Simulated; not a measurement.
# Two states of EuO

```xyz
4
Lattice="5.2278 2.6139 2.6139 2.6139 5.2278 2.6139 2.6139 2.6139 5.2278" Properties=species:S:1:pos:R:3 pbc="T T T"
Eu    0.0000    0.0000    0.0000
Eu    5.2278    5.2278    5.2278
O     2.6139    2.6139    2.6139
O     7.8417    7.8417    7.8417
```

Level: PBE; 420 eV; 6×6×6 Γ-centred mesh; fermi-dirac occupations (width 0.0314 eV); the program, fixed geometry.

State A: Eu1 up, Eu2 up (collinear spin). State B: Eu1 up, Eu2 down (collinear spin).

Problem. Compare the two self-consistent states.

Solution. State A is lower by 25.3 meV an atom at zero smearing; in free energy at this smearing B lies +24.7 meV an atom from A.

```json
{"state": "A", "free energy (meV/atom)": "0.0", "largest moment in a small sphere (μB)": "6.65", "net moment (μB/cell)": "13.98", "gap on mesh (eV)": "metal", "pressure (GPa)": "-7.5", "largest force (eV/Å)": "0.00"}
{"state": "B", "free energy (meV/atom)": "24.7", "largest moment in a small sphere (μB)": "6.61", "net moment (μB/cell)": "0.00", "gap on mesh (eV)": "metal", "pressure (GPa)": "-7.4", "largest force (eV/Å)": "0.00"}
```

Origin: a known structure type with other elements, at an estimated volume, so it need not be a known compound. Caveats: semilocal functionals often miss the gap of such magnets; the k mesh is coarse if the cell is a metal; f shells without a U or exact exchange are poorly placed.

Of two timed runs behind this (inputs of 4 atoms), the shorter needed 34 s of wall time and the longer 35 s, on one thread (processor not recorded). The program was a development build.
